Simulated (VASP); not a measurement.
# MgZn2O3 (P6_3mc) in VASP: settings compared

The runs below take MgZn2O3 through relaxation of cell and atoms, single point, with PBE, r2SCAN.

All numbers are computed with VASP 6.6.1; they aren't measurements. Logs are shortened: lines on timing, memory, paths and dates and some standing lists are left out, and cuts for length are marked.

## Step 1: The crystal as given

The structure is hexagonal, space group P6_3mc (No. 186). The conventional cell has a = 3.297 Å, b = 3.297 Å, c = 15.747 Å, α = 90.00°, β = 90.00°, γ = 120.00°. Mg (site symmetry 3m) has 4 O at 1.99 to 2.01 Å as nearest neighbours. Zn (site symmetry 3m) is surrounded by 4 O at 2.01 Å. Zn (site symmetry 3m) is surrounded by 4 O at 2.00 to 2.01 Å. O (site symmetry 3m) has 1 Mg at 2.01 Å and 3 Zn at 2.01 Å as nearest neighbours. O (site symmetry 3m) is surrounded by 4 Zn at 2.00 to 2.01 Å. Around O (site symmetry 3m) lie 3 Mg at 1.99 Å and 1 Zn at 2.01 Å.

The cell was built by a generator and needn't be a form met in nature.

## Step 2: Relaxation of cell and atoms, PBE

INCAR reads:

```
ALGO     = Normal         # electronic algorithm
EDIFF    = 1E-6           # SCF threshold, eV
EDIFFG   = -0.01          # ionic threshold
ENCUT    = 520            # plane-wave cutoff, eV
GGA      = PE             # functional
IBRION   = 2              # ionic algorithm
ISIF     = 3              # what is computed and relaxed
ISMEAR   = 0              # smearing method
KPAR     = 4            
LASPH    = True           # aspherical terms in the spheres
LCHARG   = False          # write CHGCAR
LREAL    = False          # projectors in reciprocal space
LWAVE    = False          # write WAVECAR
NELM     = 120            # most SCF steps
NSW      = 90             # ionic steps
PREC     = Accurate       # precision mode
SIGMA    = 0.03           # smearing width, eV
```

KPOINTS reads:

```
k-points
0
Gamma
  8 8 2
```

POSCAR reads:

```
MgZn2O3
1.0
    3.2967512700      0.0000000000      0.0000000000
   -1.6483756400      2.8550703500      0.0000000000
    0.0000000000      0.0000000000     15.7470000000
Mg Zn O
2 4 6
Direct
    0.3333333300      0.6666666700      0.9982853900
    0.6666666700      0.3333333300      0.4982853900
    0.3333333300      0.6666666700      0.6665396600
    0.6666666700      0.3333333300      0.8341906400
    0.6666666700      0.3333333300      0.1665396600
    0.3333333300      0.6666666700      0.3341906400
    0.3333333300      0.6666666700      0.1256747300
    0.3333333300      0.6666666700      0.7943735300
    0.6666666700      0.3333333300      0.9620880200
    0.6666666700      0.3333333300      0.6256747300
    0.6666666700      0.3333333300      0.2943735300
    0.3333333300      0.6666666700      0.4620880200
```

Potentials or basis: VASP PAW PBE potentials, release 64 (Mg, Zn, O).

The run is started by

```sh
$ cat potpaw_PBE.64/Mg/POTCAR potpaw_PBE.64/Zn/POTCAR potpaw_PBE.64/O/POTCAR > POTCAR
$ mpirun -np 4 vasp_std > vasp.out
```

OUTCAR:

```text
EDIFF = 1E-6
   EDIFFG = -0.01
   ENCUT = 520
   GGA = PE
   IBRION = 2
   ISIF = 3
   ISMEAR = 0
   LASPH = True
   LREAL = False
   NELM = 120
   NSW = 90
   PREC = Accurate

 ion  position               nearest neighbor table
   1  0.333  0.667  0.998-   9 1.99   9 1.99   9 1.99   7 2.01   4 3.21   4 3.21   4 3.21   5 3.26
                             5 3.26   5 3.26
   2  0.667  0.333  0.498-  12 1.99  12 1.99  12 1.99  10 2.01   6 3.21   6 3.21   6 3.21   3 3.26
                             3 3.26   3 3.26
   3  0.333  0.667  0.667-  10 2.01  10 2.01  10 2.01   8 2.01   2 3.26   2 3.26   2 3.26
   4  0.667  0.333  0.834-   8 2.00   8 2.00   8 2.00   9 2.01   1 3.21   1 3.21   1 3.21
   5  0.667  0.333  0.167-   7 2.01   7 2.01   7 2.01  11 2.01   1 3.26   1 3.26   1 3.26
   6  0.333  0.667  0.334-  11 2.00  11 2.00  11 2.00  12 2.01   2 3.21   2 3.21   2 3.21
   7  0.333  0.667  0.126-   1 2.01   5 2.01   5 2.01   5 2.01
   8  0.333  0.667  0.794-   4 2.00   4 2.00   4 2.00   3 2.01
   9  0.667  0.333  0.962-   1 1.99   1 1.99   1 1.99   4 2.01
  10  0.667  0.333  0.626-   2 2.01   3 2.01   3 2.01   3 2.01
  11  0.667  0.333  0.294-   6 2.00   6 2.00   6 2.00   5 2.01
  12  0.333  0.667  0.462-   2 1.99   2 1.99   2 1.99   6 2.01

  LATTYP: Found a hexagonal cell.
 ALAT       =     3.2967512700
 C/A-ratio  =     4.7765204926

  Lattice vectors:

 A1 = (   3.2967512700,   0.0000000000,   0.0000000000)
 A2 = (  -1.6483756400,   2.8550703500,   0.0000000000)
 A3 = (   0.0000000000,   0.0000000000,  15.7470000000)

Analysis of symmetry for initial positions (statically):
=====================================================================
 Subroutine PRICEL returns:
 Original cell was already a primitive cell.

 Routine SETGRP: Setting up the symmetry group for a
 hexagonal supercell.

 Subroutine GETGRP returns: Found 12 space group operations
 (whereof  6 operations were pure point group operations)
 out of a pool of 24 trial point group operations.

The static configuration has the point symmetry C_3v.
 The point group associated with its full space group is C_6v.

Analysis of symmetry for dynamics (positions and initial velocities):
=====================================================================
 Subroutine PRICEL returns:
 Original cell was already a primitive cell.

 Routine SETGRP: Setting up the symmetry group for a
 hexagonal supercell.

 Subroutine GETGRP returns: Found 12 space group operations
 (whereof  6 operations were pure point group operations)
 out of a pool of 24 trial point group operations.

The dynamic configuration has the point symmetry C_3v.
 The point group associated with its full space group is C_6v.

 Subroutine INISYM returns: Found 12 space group operations
 (whereof  6 operations are pure point group operations),
 and found     1 'primitive' translations

----------------------------------------------------------------------------------------

                                     Primitive cell

  volume of cell :     148.2180

  direct lattice vectors                    reciprocal lattice vectors
     3.296751270  0.000000000  0.000000000     0.303328919  0.175127034  0.000000000
    -1.648375640  2.855070350  0.000000000     0.000000000  0.350254066  0.000000000
     0.000000000  0.000000000 15.747000000     0.000000000  0.000000000  0.063504160

  length of vectors
     3.296751270  3.296751273 15.747000000     0.350254067  0.350254066  0.063504160

  position of ions in fractional coordinates (direct lattice)
     0.333333330  0.666666670  0.998285390
     0.666666670  0.333333330  0.498285390
     0.333333330  0.666666670  0.666539660
     0.666666670  0.333333330  0.834190640
     0.666666670  0.333333330  0.166539660
     0.333333330  0.666666670  0.334190640
     0.333333330  0.666666670  0.125674730
     0.333333330  0.666666670  0.794373530
     0.666666670  0.333333330  0.962088020
     0.666666670  0.333333330  0.625674730
     0.666666670  0.333333330  0.294373530
     0.333333330  0.666666670  0.462088020

[... 48 lines left out ...]
   LSORBIT =      F    spin-orbit coupling
   LASPH  =      T    aspherical Exc in radial PAW
   ENCUT  =  520.0 eV  38.22 Ry    6.18 a.u.   6.13  6.13 29.28*2*pi/ulx,y,z
   NELM   =    120;   NELMIN=  2; NELMDL= -5     # of ELM steps
   EDIFF  = 0.1E-05   stopping-criterion for ELM
   LREAL  =      F    real-space projection
   EDIFFG = -.1E-01   stopping-criterion for IOM
   NSW    =     90    number of steps for IOM
   IBRION =      2    ionic relax: 0-MD 1-quasi-New 2-CG
   NFREE  =      1    steps in history (QN), initial steepest desc. (CG)
   ISIF   =      3    stress and relaxation
   ISYM   =      2    0-nonsym 1-usesym 2-fastsym
   POTIM  = 0.5000    time-step for ionic-motion
   TEBEG  =    0.0;   TEEND  =   0.0 temperature during run
   PSTRESS=    0.0 pullay stress
   NELECT =      88.0000    total number of electrons
   NUPDOWN=      -1.0000    fix difference up-down
   EMIN   =  10.00;   EMAX   =-10.00  energy-range for DOS
   EFERMI =   0.00;   METHOD = LEGACY
   ISMEAR =     0;   SIGMA  =   0.03  broadening in eV -4-tet -1-fermi 0-gaus
   EFERMI_NEDOS =   21; number of points for ismear=-14 and -15
   IALGO  =     38    algorithm
   IMIX   =      4    mixing-type and parameters
     AMIX     =   0.40;   BMIX     =  1.00
     AMIX_MAG =   1.60;   BMIX_MAG =  1.00
  volume/ion in A,a.u.               =      12.35        83.35
  Fermi-wavevector in a.u.,A,eV,Ry     =   1.375948  2.600165 25.759008  1.893234
  Thomas-Fermi vector in A             =   2.501238
   LORBIT       =      0    0 simple, 1 ext, 2 COOP (PROOUT), +10 PAW based schemes
   GGA     = PE    functional components
   LHFCALC =     F    Hartree Fock is set to
   AEXX    =    0.0000 exact exchange contribution
   IVDW    =     0    specifies the selected vdW correction
   LEPSILON=     F    determine dielectric tensor
   LRPA    =     F    only Hartree local field effects (RPA)
 conjugate gradient relaxation of ions
 non-spin polarized calculation
 Gauss-broadening in eV      SIGMA  =   0.03
  energy-cutoff  :      520.00
  volume of cell :      148.22
 maximum number of plane-waves:      4020
 NGX is ok and might be reduce to    28
   NGX = 13   NGY = 13   NGZ = 59

--------------------------------------- Ionic step        1  -------------------------------------------

 number of electron      88.0000016 magnetization

 Free energy of the ion-electron system (eV)
  ---------------------------------------------------
  ext. energy  EPLUGINS =         0.00000000
  ---------------------------------------------------
  free energy    TOTEN  =       -59.30076297 eV

  energy without entropy =      -59.30076297  energy(sigma->0) =      -59.30076297

------------------------ aborting loop because EDIFF is reached ----------------------------------------

  FORCE on cell =-STRESS in cart. coord.  units (eV):
  Direction    XX          YY          ZZ          XY          YZ          ZX
  --------------------------------------------------------------------------------------
  -------------------------------------------------------------------------------------
  Total       -0.2466808     -0.2466808     -0.3099060      0.0000000      0.0000000      0.0000000
  in kB       -2.6665214     -2.6665214     -3.3499609      0.0000000      0.0000000      0.0000000
  external PRESSURE =      -2.8943345 kB  Pullay stress =       0.0000000 kB
[... 215 lines left out ...]
  energy  without entropy=      -59.3013856708  energy(sigma->0) =      -59.30138567

--------------------------------------- Ionic step        6  -------------------------------------------

 number of electron      88.0000014 magnetization

 Free energy of the ion-electron system (eV)
  ---------------------------------------------------
  ext. energy  EPLUGINS =         0.00000000
  ---------------------------------------------------
  free energy    TOTEN  =       -59.30139989 eV

  energy without entropy =      -59.30139989  energy(sigma->0) =      -59.30139989

 E-fermi :   1.2313     XC(G=0): -10.3308

 val. band max:        1.0401713714   @ k =   0.0000   0.0000   0.0000
 cond. band min:       2.3626520006   @ k =   0.0000   0.0000   0.0000
 fundamental gap:      1.3224806293
 Fermi energy:         1.2312828185

 k-point     1 :       0.0000    0.0000    0.0000
  band No.  band energies     occupation
      1     -16.4195      2.00000
      2     -16.3544      2.00000
      3     -16.0963      2.00000
      4     -15.9621      2.00000
      5     -15.6611      2.00000
      6     -15.5914      2.00000
[... 1128 lines left out ...]
  FREE ENERGIE OF THE ION-ELECTRON SYSTEM (eV)
  ---------------------------------------------------
  free  energy   TOTEN  =       -59.3013998934 eV

  energy  without entropy=      -59.3013998934  energy(sigma->0) =      -59.30139989

 reached required accuracy - stopping structural energy minimisation
```

Run time: 2.4 min. Hardware: 4 MPI ranks of Intel Xeon Platinum 8488C (Sapphire Rapids), shared host; peak memory 0.38 GiB.

Results:

- Free energy: -59.3014 eV
- Relaxed volume: 12.33 Å³/atom
- Relaxed cell: a = 3.295 Å, b = 3.295 Å, c = 15.735 Å, α = 90.00°, β = 90.00°, γ = 120.00°
- Space group after relaxing (to 0.05 Å): P6_3mc (No. 186)
- Energy gained by relaxing: 0.1 meV/atom
- Ionic steps: 6
- Pressure after relaxing: 0.0 GPa
- Band gap on the k mesh: 1.32 eV, direct

Step by step:
```
step  energy change (eV)  largest force (eV/Å)  pressure (GPa)  volume (Å³)
   1              0.0000                0.0362           -0.29       148.22
   2             -0.0005                0.0177            0.14       147.74
   3             -0.0005                0.0205            0.06       147.84
   4             -0.0006                0.0114            0.04       147.89
   5             -0.0006                0.0118            0.00       147.93
   6             -0.0006                0.0017           -0.03       147.94
```

Final structure:
```xyz
12
Lattice="3.2949 0.0000 0.0000 -1.6475 2.8535 0.0000 0.0000 0.0000 15.7354" Properties=species:S:1:pos:R:3 pbc="T T T"
Mg    0.0000    1.9023   15.7082
Mg    1.6475    0.9512    7.8405
Zn    0.0000    1.9023   10.4854
Zn    1.6475    0.9512   13.1301
Zn    1.6475    0.9512    2.6177
Zn    0.0000    1.9023    5.2624
O     0.0000    1.9023    1.9739
O     0.0000    1.9023   12.5014
O     1.6475    0.9512   15.1400
O     1.6475    0.9512    9.8416
O     1.6475    0.9512    4.6337
O     0.0000    1.9023    7.2723
```

Levels at points of the mesh, in eV from the valence-band top:
```
           k point  band 41  band 42  band 43  band 44  band 45  band 46  band 47  band 48
(0.00, 0.00, 0.00)    -0.02    -0.02     0.00     0.00     1.32     2.57     3.11     4.43
(0.50, 0.00, 0.00)    -1.23    -0.91    -0.83    -0.79     5.49     5.91     6.05     6.43
(0.00, 0.00, 0.50)    -0.01    -0.01    -0.01    -0.01     1.84     1.84     3.86     3.86
(0.50, 0.00, 0.50)    -1.00    -1.00    -0.84    -0.84     5.67     5.67     6.22     6.22
```

A hybrid or GW would open this gap; PBE tends to underestimate it.

## Step 3: Relaxation of cell and atoms, PBE

Changes to INCAR since step 2:

```diff
@@ -1,4 +1,4 @@
 ALGO     = Normal         # electronic algorithm
-EDIFF    = 1E-6           # SCF threshold, eV
-EDIFFG   = -0.01          # ionic threshold
+EDIFF    = 1E-7           # SCF threshold, eV
+EDIFFG   = -0.005         # ionic threshold
 ENCUT    = 520            # plane-wave cutoff, eV
@@ -14,3 +14,4 @@
 NELM     = 120            # most SCF steps
-NSW      = 90             # ionic steps
+NSW      = 60             # ionic steps
+POTIM    = 0.3            # step
 PREC     = Accurate       # precision mode
```

KPOINTS is that of step 2.

POSCAR reads:

```
MgZn2O3                                 
1.0
    3.2949173602      0.0000000000     -0.0000000000
   -1.6474586851      2.8534821375     -0.0000000000
   -0.0000000000     -0.0000000000     15.7353641437
  Mg              Zn              O             
     2     4     6
Direct
     0.3333333300000021    0.6666666699999979    0.9982752152365232
     0.6666666699999979    0.3333333300000021    0.4982752152365232
     0.3333333300000021    0.6666666699999979    0.6663570711632669
     0.6666666699999979    0.3333333300000021    0.8344332313825336
     0.6666666699999979    0.3333333300000021    0.1663570711632669
     0.3333333300000021    0.6666666699999979    0.3344332313825335
     0.3333333300000021    0.6666666699999979    0.1254454084035969
     0.3333333300000021    0.6666666699999979    0.7944760692961238
     0.6666666699999979    0.3333333300000021    0.9621649745179607
     0.6666666699999979    0.3333333300000021    0.6254454084035969
     0.6666666699999979    0.3333333300000021    0.2944760692961237
     0.3333333300000021    0.6666666699999979    0.4621649745179606
```

Potentials or basis: VASP PAW PBE potentials, release 64 (Mg, Zn, O).

The run is started by

```sh
$ cat potpaw_PBE.64/Mg/POTCAR potpaw_PBE.64/Zn/POTCAR potpaw_PBE.64/O/POTCAR > POTCAR
$ mpirun -np 4 vasp_std > vasp.out
```

It took 58 s on 4 MPI ranks of Intel Xeon Platinum 8488C (Sapphire Rapids), shared host; peak memory 0.35 GiB.

Results (log left out):

```
Free energy             : -59.3011 eV
Pressure after relaxing : 0.0 GPa
Band gap on the k mesh  : 1.32 eV, direct
```

Final structure:
```yaml
crystal:
  lattice:
    - [3.29492, 0.00000, 0.00000]
    - [-1.64746, 2.85348, 0.00000]
    - [0.00000, 0.00000, 15.73536]
  atoms:
    - { symbol: Mg, position: [0.33333, 0.66667, 0.99828] }
    - { symbol: Mg, position: [0.66667, 0.33333, 0.49828] }
    - { symbol: Zn, position: [0.33333, 0.66667, 0.66636] }
    - { symbol: Zn, position: [0.66667, 0.33333, 0.83443] }
    - { symbol: Zn, position: [0.66667, 0.33333, 0.16636] }
    - { symbol: Zn, position: [0.33333, 0.66667, 0.33443] }
    - { symbol: O, position: [0.33333, 0.66667, 0.12545] }
    - { symbol: O, position: [0.33333, 0.66667, 0.79448] }
    - { symbol: O, position: [0.66667, 0.33333, 0.96217] }
    - { symbol: O, position: [0.66667, 0.33333, 0.62545] }
    - { symbol: O, position: [0.66667, 0.33333, 0.29448] }
    - { symbol: O, position: [0.33333, 0.66667, 0.46216] }
```

Levels at points of the mesh, in eV from the valence-band top:
| k point | band 42 | band 43 | band 44 | band 45 | band 46 | band 47 |
| --- | --- | --- | --- | --- | --- | --- |
| (0.00, 0.00, 0.00) | -0.02 | 0.00 | 0.00 | 1.32 | 2.57 | 3.11 |
| (0.50, 0.00, 0.00) | -0.91 | -0.83 | -0.79 | 5.49 | 5.91 | 6.05 |
| (0.00, 0.00, 0.50) | -0.01 | -0.01 | -0.01 | 1.84 | 1.84 | 3.86 |
| (0.50, 0.00, 0.50) | -1.00 | -0.84 | -0.84 | 5.67 | 5.67 | 6.22 |

Caveat: the relaxation stopped at its first step, so nothing moved. Expect the measured gap to be larger: semilocal functionals such as PBE lack the derivative discontinuity.

## Step 4: Single point, r2SCAN

INCAR reads:

```
SYSTEM = MgZn2O3
PREC = Accurate ; ENCUT = 520
EDIFF = 1E-6 ; ISMEAR = 0
SIGMA = 0.03 ; LREAL = .FALSE.
LASPH = .TRUE. ; NELM = 150
ALGO = Normal ; ISIF = 2
LWAVE = .FALSE. ; LCHARG = .FALSE.
METAGGA = R2SCAN ; LMIXTAU = .TRUE.
KPAR = 4
```

KPOINTS reads:

```
Automatic mesh
0
G
  8 8 2
  0 0 0
```

POSCAR reads:

```
MgZn2O3                                 
1.0
    3.2949173602      0.0000000000      0.0000000000
   -1.6474586851      2.8534821375      0.0000000000
    0.0000000000      0.0000000000     15.7353641437
  Mg              Zn              O             
     2     4     6
Direct
     0.3333333300000021    0.6666666699999979    0.9982752152365251
     0.6666666699999979    0.3333333300000021    0.4982752152365251
     0.3333333300000021    0.6666666699999979    0.6663570711632687
     0.6666666699999979    0.3333333300000021    0.8344332313825333
     0.6666666699999979    0.3333333300000021    0.1663570711632687
     0.3333333300000021    0.6666666699999979    0.3344332313825333
     0.3333333300000021    0.6666666699999979    0.1254454084035999
     0.3333333300000021    0.6666666699999979    0.7944760692961239
     0.6666666699999979    0.3333333300000021    0.9621649745179610
     0.6666666699999979    0.3333333300000021    0.6254454084035999
     0.6666666699999979    0.3333333300000021    0.2944760692961239
     0.3333333300000021    0.6666666699999979    0.4621649745179610
```

The run is started by

```sh
$ cat potpaw_PBE.64/Mg/POTCAR potpaw_PBE.64/Zn/POTCAR potpaw_PBE.64/O/POTCAR > POTCAR
$ mpirun -np 4 vasp_std > vasp.out
```

It took 5.4 min on 4 MPI ranks of Intel Xeon Platinum 8488C (Sapphire Rapids), shared host; peak memory 0.4 GiB.

The run converged. Its results:

| Item | Value |
| --- | --- |
| Free energy | -104.4218 eV |
| Pressure | -5.3 GPa |
| Largest force | 0.092 eV/Å |
| Band gap on the k mesh | 1.79 eV, direct |

Forces in eV/Å, atoms in the order of the input:
```
Mg   0.000  0.000  0.046
Mg   0.000  0.000  0.046
Zn   0.000  0.000 -0.009
Zn   0.000  0.000 -0.048
Zn   0.000  0.000 -0.009
Zn   0.000  0.000 -0.048
O    0.000  0.000  0.089
O    0.000  0.000  0.015
O    0.000  0.000 -0.092
O    0.000  0.000  0.089
O    0.000  0.000  0.015
O    0.000  0.000 -0.092
```

Levels at points of the mesh, in eV from the valence-band top:
```
           k point  band 42  band 43  band 44  band 45  band 46  band 47
(0.00, 0.00, 0.00)    -0.02     0.00     0.00     1.79     2.98     3.60
(0.50, 0.00, 0.00)    -0.93    -0.85    -0.81     6.07     6.50     6.62
(0.00, 0.00, 0.50)    -0.01    -0.01    -0.01     2.27     2.27     4.37
(0.50, 0.00, 0.50)    -1.02    -0.86    -0.86     6.25     6.25     6.79
```

Caveat: the PAW data sets were made with another functional, which shifts forces and pressure a little. r2SCAN opens gaps a little over a GGA but as a rule still falls short of measured ones.
